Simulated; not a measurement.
Input

```yaml
crystal:
  lattice:
    - [-2.4392984224, 2.4392984224, 1.3318569387]
    - [2.4392984224, -2.4392984224, 1.3318569387]
    - [2.4392984224, 2.4392984224, -1.3318569387]
  atoms:
    - { symbol: Pt, position: [0.0, 0.0, 0.0] }
    - { symbol: Pt, position: [0.75, 0.25, 0.5] }
hamiltonian:
  xc: pbesol
  pseudopotentials:
    kind: paw
    paw:
      Pt: "pseudopotentials/Pt.paw"
basis:
  ecutwfc: 420
  fft_grid_basis: typed
kpoints:
  mp_grid: { grid: [13, 13, 9], shift: [0, 0, 0] }
magnetization:
  spin_polarized: false
scf:
  occupations: { method: fermi_dirac, width: 0.1 }
relax:
  max_steps: 60
  f_tol: 0.01
  cell: {}
```

and its output:

```
Warning: the record states the generating functional pbe (its physics header spells it `PBE`), which answers neither for hamiltonian.xc's functional nor for the pbesol family's — results may be inconsistent (PPs are generated against a specific XC)
Warning: crystal.symmetry: narrowed to the stabiliser of the k-point mesh — unitary ops 16 → 4; excluded 12 operations that carry a point of the 13×13×9 mesh (shift [0, 0, 0]) off the mesh (the run samples exactly the mesh kpoints.mp_grid names, as under crystal.symmetry.detect: false, and its converged state has the mesh's symmetry, not the crystal's; ε∞, the Born charges and the force constants of a linear response (`dielectric:` by the response, `phonons.method: dfpt`) are averaged over those of the crystal's operations that the state keeps within a tolerance, where `mesh_tensors`, `unaveraged_element` or `gamma_mean_max_change_ev_ang2` stands beside them; a row that `dielectric.field_direction` solves alone is averaged likewise, with nothing beside; a Γ-centred mesh of equal divisions is mapped onto itself by every operation and keeps the whole group, as does a half-shifted one under kpoints.further_shifts: images)
Engine: dft, aarch64-unknown-linux-gnu
Pseudopotentials: kind: paw
Pseudopotential: Pt, paw, valence charge 18, recommended cutoff 420 eV (normal) 
Functional definition: PBEsol
  exchange = pbesol_x
  correlation = pbesol_c
Crystal: 2 atoms, lattice volume = 31.699 Å³
Basis set: ecut = 420 eV, 617 PW (Γ), exchange–correlation on 50×50×50 points (8 copies of the dense FFT grid, shifted against one another)
Bands: 22, of which v1, the nominal top of the filled ones, is band 18 counted from 1 (17 counted from 0)
Symmetry: 4 space group operations
k-points: 413 of 1521
Non-local potential: Pt, projectors of the file, l = 0: 3, l = 1: 2, l = 2: 2, l = 3: 1
PAW form: soft (Blöchl's): semilocal exchange-correlation on the pseudo side does not see the compensation charge
PAW frozen core: Pt, regenerated for the run's functional, and the local potential with it (the file was generated under x = pbe(κ = 0.804, μ = 0.2195149727645171), c = pbe(β = 0.06672455060314922))
PAW one-centre angular grid: Pt, 590 points (default); XC on 64 Gauss nodes
Initial density: superposition of atomic densities (neutral atoms: chi_scale 0, normalization atom), corrected by the library's trained network
Initial wavefunctions: pseudopotential atomic-orbital guess
Functional: x = pbesol(κ = 0.804, μ = 0.12345679012345678), c = pbesol(β = 0.046)
SCF iter   1: F=—  HF=-24766.917982 eV  |F-HF|=—  |Δ(HF+E_count)|=         —  Δρ=8.58e-3  dr2=1.28e-2  ethr=1.77e-3  ⟨swp⟩=5.0  Hψ=35347  notcnv=0
SCF iter   2: F=—  HF=-24766.917204 eV  |F-HF|=—  |Δ(HF+E_count)|=   7.77e-4  Δρ=4.58e-3  dr2=3.48e-3  ethr=3.55e-5  ⟨swp⟩=2.2  Hψ=15191  notcnv=0
SCF iter   3: F=—  HF=-24766.916473 eV  |F-HF|=—  |Δ(HF+E_count)|=   7.31e-4  Δρ=5.55e-4  dr2=4.91e-5  ethr=9.66e-6  ⟨swp⟩=2.0  Hψ=12841  notcnv=0
SCF iter   4: F=—  HF=-24766.916476 eV  |F-HF|=—  |Δ(HF+E_count)|=   2.95e-6  Δρ=1.03e-4  dr2=2.89e-6  ethr=1.36e-7  ⟨swp⟩=1.6  Hψ=10672  notcnv=0
SCF iter   5: F=—  HF=-24766.916476 eV  |F-HF|=—  |Δ(HF+E_count)|=   8.00e-8  Δρ=2.71e-5  dr2=1.47e-7  ethr=8.04e-9  ⟨swp⟩=2.1  Hψ=15967  notcnv=0
SCF iter   6: F=-24766.916476 eV  HF=-24766.916476 eV  |F-HF|=1.06e-9  |Δ(HF+E_count)|=   5.56e-9  Δρ=6.22e-6  dr2=7.47e-9  ethr=2.78e-10  ⟨swp⟩=4.0  Hψ=29785  notcnv=0
SCF 1 converged in 6 iterations: F = -24766.916476 eV  dr2 = 7.47e-9
relax step   1: F+E_penalty+E_count = -24766.91647625 eV  Δ(F+E_penalty+E_count) = +0.000e0 eV  max|allowed force component| = 4.746e-4 eV/Å  Δτ_max = 0.0000 Å  P = +10.514 GPa  Ω = 31.699 Å³  (6 SCF iters, dr2 threshold 1.00e-7 eV, accepted)
Crystal: 2 atoms, lattice volume = 34.599 Å³
...
SCF iter   2: F=-24767.567940 eV  HF=-24767.567940 eV  |F-HF|=1.09e-11  |Δ(HF+E_count)|=   1.57e-5  Δρ=3.14e-7  dr2=4.64e-12  ethr=1.00e-12  ⟨swp⟩=2.6  Hψ=18085  notcnv=0
iter 3 did not close the SCF: its close was put off for the readings that it lacked (scf_convergence_deferred on its scf_iter line)
SCF iter   3: F=-24767.567940 eV  HF=-24767.567940 eV  |F-HF|=1.09e-11  |Δ(HF+E_count)|=  1.46e-11  Δρ=1.37e-7  dr2=7.99e-13  ethr=1.00e-12  ⟨swp⟩=1.0  Hψ=9086  notcnv=0
iter 4 did not close the SCF: its close was put off for the readings that it lacked (scf_convergence_deferred on its scf_iter line)
SCF iter   4: F=-24767.567940 eV  HF=-24767.567940 eV  |F-HF|=3.64e-12  |Δ(HF+E_count)|=  1.46e-11  Δρ=1.62e-8  dr2=3.07e-14  ethr=1.00e-12  ⟨swp⟩=1.0  Hψ=9086  notcnv=0
iter 5 did not close the SCF: its close was put off for the readings that it lacked (scf_convergence_deferred on its scf_iter line)
SCF iter   5: F=-24767.567940 eV  HF=-24767.567940 eV  |F-HF|=7.28e-12  |Δ(HF+E_count)|=  3.64e-12  Δρ=2.72e-9  dr2=1.54e-15  ethr=1.00e-12  ⟨swp⟩=1.0  Hψ=9086  notcnv=0
SCF iter   6: F=-24767.567940 eV  HF=-24767.567940 eV  |F-HF|=3.64e-12  |Δ(HF+E_count)|=  3.64e-12  Δρ=5.87e-10  dr2=8.35e-17  ethr=1.00e-12  ⟨swp⟩=2.0  Hψ=22165  notcnv=0
SCF 36 converged in 6 iterations: F = -24767.567940 eV  dr2 = 8.35e-17
relax step  36: F+E_penalty+E_count = -24767.56793963 eV  Δ(F+E_penalty+E_count) = -1.357e-6 eV  max|allowed force component| = 5.555e-5 eV/Å  Δτ_max = 0.0000 Å  P = +0.018 GPa  Ω = 30.302 Å³  stress off target by 3.39e-2 GPa  SCF on the basis re-selected at this cell (its energy is not comparable with the rows above)  (6 SCF iters)
basis re-selected at this cell: Δ(F+E_penalty+E_count) = -1.357e-6 eV, ΔP = -0.000 GPa vs the last step (what re-selecting the basis moved, of the pressure what is left beyond the Pulay correction that the steps carried, after the strain that the cell walked since its last selection, with what the two solves' SCF thresholds leave and, on support functions, any second-order correction that the steps lacked; it is no measure of the basis error at this ecutwfc). This SCF's stress stands 3.39e-2 GPa from its target on what of the cell is left free (relax.cell.stress_tol is 5.00e-2 GPa) and its largest allowed force component is 5.55e-5 eV/Å (relax.f_tol is 1.00e-2 eV/Å): within both
SCF converged after 6 iterations
Free energy (F): -24767.567940 eV
Harris-Foulkes:  -24767.567940 eV  (|F-HF|=3.64e-12)
Internal energy: -24767.456912 eV  (E = F + TS)
E sigma→0 (E₀):  -24767.512426 eV
Entropy (-TS):   -0.111027 eV (-55.514 meV/atom)
Fermi energy:    23.076207 eV
--- Per-component energies (eV) ---
  E_band       = -267.612178
  E_kinetic    = 1276.008756
  E_local      = -2943.120692  (includes V_loc(G=0)·N_el)
  E_nonlocal   = 406.067794
  E_hartree    = 1090.187618
  E_xc         = -520.776214
  E_vxc        = -604.949465  (∫ρ·V_xc dr)
  E_paw        = -18632.688650  (= ΣΔE_a)
  E_vpaw       = -581.994185  (= ΣTr[D̂ρ^β])
  E_aug_tail   = 0.000378  (compensation charges beyond the density's cutoff)
  E_ewald      = -5443.709865
  E_core_change = 0.573962  (= ΣΔE_core)
  E_smearing   = -0.111027  (= −TS)
  E_closure    = 0.000000  (closes the sum)
  Σ components = -24767.567940   (vs F -24767.567940, Δ=0.00e0)
--- Forces (eV/Å), atoms counted from 1 ---
  atom   1  Pt     0.00005555    -0.00005555     0.00000000
  atom   2  Pt    -0.00005555     0.00005555     0.00000000
  max |Σ_I F_I| component: 0.00e0 eV/Å
--- Stress (GPa, compression-positive) ---
        0.018638      -0.015284       0.002826
       -0.015284       0.018638       0.002826
        0.002826       0.002826       0.017226
  P = ⅓ Tr σ = 0.0182 GPa (0.182 kbar)
--- Relaxed structure (32 steps of the walk, 28 accepted, 4 SCFs on fresh bases) ---
  F+E_penalty+E_count = -24767.56793963 eV   max|allowed force component| = 5.555e-5 eV/Å   (the final SCF, on the basis selected at the relaxed cell)
  cell:  # Å, volume = 30.3017 Å³
    - [-1.5149267794384857, 1.8315041031613122, 1.3478406019887368]
    - [1.8315041031613122, -1.5149267794384857, 1.3478406019887368]
    - [3.268854213600097, 3.268854213600097, -0.7680286538087315]
  atoms:
    - { symbol: Pt, position: [0.04173519260311725, -0.04173519260311725, 9.079885708473132e-33] }
    - { symbol: Pt, position: [0.7082648073968827, 0.29173519260311725, 0.49999999999999994] }
```

Launched by

```sh
dft run input.yaml --threads 2 --pin off --max-ram 5120MiB --backend cpu --events-out ev --progress --plain --runs-dir out
```

On 2 threads of Arm Neoverse V2 (shared host) this took about 170 s of wall time and 340 s of CPU time.
